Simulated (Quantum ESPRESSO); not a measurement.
Crystal: TePd.

```xyz
2
Lattice="3.6311 0.0000 0.0000 0.0000 3.6311 0.0000 0.0000 0.0000 3.6311" Properties=species:S:1:pos:R:3 pbc="T T T"
Pd    0.0000    0.0000    0.0000
Te    1.8155    1.8155    1.8155
```

Measurements of this composition are mostly on another form, of space group No. 194.

Base run:

```yaml
Program: Quantum ESPRESSO 7.5
Functional: PBE
Potentials_or_basis: SSSP 1.3 efficiency PBE
Cutoff: 816 eV
Density_cutoff: 5987 eV
k_mesh: 7 × 7 × 7
Occupations: fermi-dirac, width 0.05 eV
Spin: no spin polarisation
Hubbard_terms: Pd d U = 8 eV
```

Its results: band gap on the k mesh none (metal or under the smearing width); pressure -8.4 GPa.

The run is repeated on the same cell with these changes: hubbard terms from Pd d U = 8 eV to Pd d U = 2 eV. What comes out?

Band gap on the k mesh none (metal or under the smearing width); pressure -10.1 GPa.

Caveats: U without spin polarisation on a metal has little footing; the U is typed as a test and isn't derived for this compound.

Timing: of two timed runs behind this (PBE+U single point; inputs of 2 atoms), the shorter needed 22 s of wall time and the longer 23 s, on one thread of Arm Neoverse V2. Launch command: `OMP_NUM_THREADS=1 pw.x -in pw.in > pw.out`. The hosts were shared with other jobs, which can slow a run.
